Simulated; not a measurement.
Theory: DFT PBE, scalar-relativistic, plane waves, PAW. All cells share a 420 eV cutoff and Γ-centred k meshes spaced at most about 0.3 Å⁻¹ (about 0.25 or finer for metals, 2π included). No spin polarisation.

These are static total energies at zero pressure.

Question: Order these relaxed structures of Be2CdS3 by energy, lowest first, with the energy over the lowest of them.
A.

```cif
data_structure
_symmetry_space_group_name_H-M 'Cc'
_symmetry_Int_Tables_number 9
_cell_length_a 6.3587
_cell_length_b 11.1376
_cell_length_c 6.2784
_cell_angle_alpha 90.000
_cell_angle_beta 107.932
_cell_angle_gamma 90.000
_cell_volume 423.04
loop_
_atom_site_label
_atom_site_type_symbol
_atom_site_symmetry_multiplicity
_atom_site_Wyckoff_symbol
_atom_site_fract_x
_atom_site_fract_y
_atom_site_fract_z
_atom_site_occupancy
Be1 Be 4 a 0.50388 0.08422 0.49950 1
Be2 Be 4 a 0.49566 0.24092 0.99727 1
Cd1 Cd 4 a 0.00469 0.08778 0.01023 1
S1 S 4 a 0.84676 0.10924 0.59291 1
S2 S 4 a 0.42032 0.07911 0.14003 1
S3 S 4 a 0.35368 0.22489 0.63506 1
```

B.

```cif
data_structure
_symmetry_space_group_name_H-M 'Cmc2_1'
_symmetry_Int_Tables_number 36
_cell_length_a 11.0390
_cell_length_b 6.3833
_cell_length_c 5.9728
_cell_angle_alpha 90.000
_cell_angle_beta 90.000
_cell_angle_gamma 90.000
_cell_volume 420.88
loop_
_atom_site_label
_atom_site_type_symbol
_atom_site_symmetry_multiplicity
_atom_site_Wyckoff_symbol
_atom_site_fract_x
_atom_site_fract_y
_atom_site_fract_z
_atom_site_occupancy
Be1 Be 8 b 0.32694 0.15857 0.49549 1
Cd1 Cd 4 a 0.50000 0.67837 0.50073 1
S1 S 8 b 0.69255 0.85603 0.63875 1
S2 S 4 a 0.50000 0.28346 0.57578 1
```

C.

```cif
data_structure
_symmetry_space_group_name_H-M 'P-4m2'
_symmetry_Int_Tables_number 115
_cell_length_a 3.4614
_cell_length_b 3.4614
_cell_length_c 11.4826
_cell_angle_alpha 90.000
_cell_angle_beta 90.000
_cell_angle_gamma 90.000
_cell_volume 137.58
loop_
_atom_site_label
_atom_site_type_symbol
_atom_site_symmetry_multiplicity
_atom_site_Wyckoff_symbol
_atom_site_fract_x
_atom_site_fract_y
_atom_site_fract_z
_atom_site_occupancy
Be1 Be 2 g 0.00000 0.50000 0.56854 1
Cd1 Cd 1 a 0.00000 0.00000 0.00000 1
S1 S 1 b 0.50000 0.50000 0.00000 1
S2 S 2 g 0.00000 0.50000 0.39110 1
```

D.

```cif
data_structure
_symmetry_space_group_name_H-M 'P1'
_symmetry_Int_Tables_number 1
_cell_length_a 3.5990
_cell_length_b 3.5992
_cell_length_c 20.2516
_cell_angle_alpha 90.246
_cell_angle_beta 93.101
_cell_angle_gamma 90.003
_cell_volume 261.94
loop_
_atom_site_label
_atom_site_type_symbol
_atom_site_symmetry_multiplicity
_atom_site_Wyckoff_symbol
_atom_site_fract_x
_atom_site_fract_y
_atom_site_fract_z
_atom_site_occupancy
Be1 Be 1 a 0.46829 0.09217 0.24478 1
Be2 Be 1 a 0.31611 0.06645 0.76325 1
Be3 Be 1 a 0.96838 0.59226 0.24475 1
Be4 Be 1 a 0.81602 0.56665 0.76330 1
Cd1 Cd 1 a 0.88735 0.07505 0.99838 1
Cd2 Cd 1 a 0.54230 0.60746 0.48084 1
S1 S 1 a 0.38874 0.57527 0.00258 1
S2 S 1 a 0.04376 0.10749 0.48578 1
S3 S 1 a 0.95064 0.09075 0.18678 1
S4 S 1 a 0.29831 0.56486 0.70515 1
S5 S 1 a 0.48613 0.59377 0.30292 1
S6 S 1 a 0.83398 0.06782 0.82148 1
```

Answer: B (0 meV/atom), A (27 meV/atom), D (215 meV/atom), C (591 meV/atom). Forms: B Cmc2_1; A Cc; D P1; C P-4m2. Counting S atoms around Be and Cd (those within 1.25 times the shortest such distance or 1.15 times the sum of covalent radii; a plus sign parts nearer from farther groups): B has Be 4, Cd 4; A has Be 4, Cd 4; D has Be 4, Cd 4; C has Be 1+4, Cd 4. Origin: A, B and C, invented; D, invented, then shaken at random and relaxed again. Shaken at random and relaxed again, C falls into D, 0.38 eV/atom lower, so it is a saddle point or a shallow minimum.

For metals, differences of a few meV/atom aren't resolved. Weakly bound directions are ill-defined at this level, which has no dispersion term (P1, P-4m2), and this can change margins and order among such cells. Cells without such a test can be saddle points. Some structure types and database cells were kept out of the candidates from the start, so a known form may be missing.
